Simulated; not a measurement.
# LaOF (PbFCl type): zero-pressure volume and bulk modulus with LDA

An exercise on one series of results from a longer session: the logs are not shown, and one member is left open.

Computed with an electronic-structure code (DFT LDA, scalar-relativistic, plane waves, PAW, unless a step's input says otherwise).

1 further run of the same task is left out (set aside as unsound or not needed).

**The system as given**

The structure is tetragonal, space group P4/nmm (No. 129). Conventional cell: a = 4.019 Å, b = 4.019 Å, c = 6.020 Å, α = 90.00°, β = 90.00°, γ = 90.00°. La (site symmetry 4mm) is surrounded by 4 O at 2.36 Å and 1 F at 2.43 Å. O (site symmetry -4m2) has 4 La at 2.36 Å as nearest neighbours. F (site symmetry 4mm) has 1 La at 2.43 Å as nearest neighbours.

As a file:

```xyz
6
Lattice="4.0194 0.0000 0.0000 0.0000 4.0194 0.0000 0.0000 0.0000 6.0203" Properties=species:S:1:pos:R:3 pbc="T T T"
La    2.0097    0.0000    1.2405
La    0.0000    2.0097    4.7798
O     0.0000    0.0000    0.0000
O     2.0097    2.0097    0.0000
F     2.0097    0.0000    3.6707
F     0.0000    2.0097    2.3496
```

An earlier run on this cell at PBE gave 0.73 GPa at 16.211 Å³/atom (6×6×4 mesh), mesh gap 4.39 eV.

Set-up of the first run:

The input, input.yaml:

```yaml
crystal:
  lattice:
    - [4.0194441655, 0.0, 0.0]
    - [0.0, 4.0194441655, 0.0]
    - [0.0, 0.0, 6.0203028594]
  atoms:
    - { symbol: La, position: [0.5, 0.0, 0.2060546514] }
    - { symbol: La, position: [0.0, 0.5, 0.7939453486] }
    - { symbol: O, position: [0.0, 0.0, 0.0] }
    - { symbol: O, position: [0.5, 0.5, 0.0] }
    - { symbol: F, position: [0.5, 0.0, 0.6097241044] }
    - { symbol: F, position: [0.0, 0.5, 0.3902758956] }
basis:
  ecutwfc: 420
  ecutrho_ratio: 4
kpoints:
  mp_grid: { grid: [6, 6, 4] }
hamiltonian:
  xc: lda
scf:
  occupations: { method: gaussian, width: 0.05 }
output:
  forces: true
  stress: true
  eigenvalues: true
relax:
  f_tol: 0.02
  max_steps: 40
  cell: { stress_tol: 0.2, fix: [volume] }
```

The run is started by

```bash
> dft run input.yaml --threads 8 --pin off --max-ram 12288MiB --backend cpu --events-out ev --progress --plain --runs-dir out
```

Steps of the session up to this table: At the given cell; Stepping to 15.545 Å³/atom; Stepping to 14.925 Å³/atom; Stepping to 14.941 Å³/atom; Volume × 0.98 of the new zero; Volume × 1.02 of the new zero; Volume × 0.96 of the new zero; Volume × 1.04 of the new zero.

One table of the session follows, with a row left open; its other results are not shown here.

It belongs to the step «Energy and pressure against volume». 

| volume (Å³/atom) | energy (meV/atom) | pressure (GPa) |
| --- | --- | --- |
| 14.343 | 7.48 | 4.20 |
| 14.642 | ? | ? |
| 14.941 | 0.00 | -0.04 |
| 15.240 | 1.73 | -1.80 |
| 15.539 | 6.53 | -3.34 |

**Question.** Estimate the row for volume (Å³/atom) = 14.642.

Worked estimate for «energy (meV/atom)». A straight line through the neighbours (14.343, 7.48) and (14.941, 0.00) gives 7.48 + (0.00 − 7.48) × (14.642 − 14.343) / (14.941 − 14.343) = 3.74; a parabola fitted to 3 rows on both sides gives 1.92.

As computed: energy (meV/atom): 1.78; pressure (GPa): 1.95. In «energy (meV/atom)» the line misses by +1.96 and the parabola by +0.14.

Wall times with 6 atoms in the input, where recorded: LDA fixed-volume relaxation (8 runs), 2.1 to 8.4 s each; PBE fixed-volume relaxation, 13 s. They ran on 8 threads of Arm Neoverse V1. This isn't a like-for-like benchmark. The hosts were shared, so the times are rough. The program was a development build.
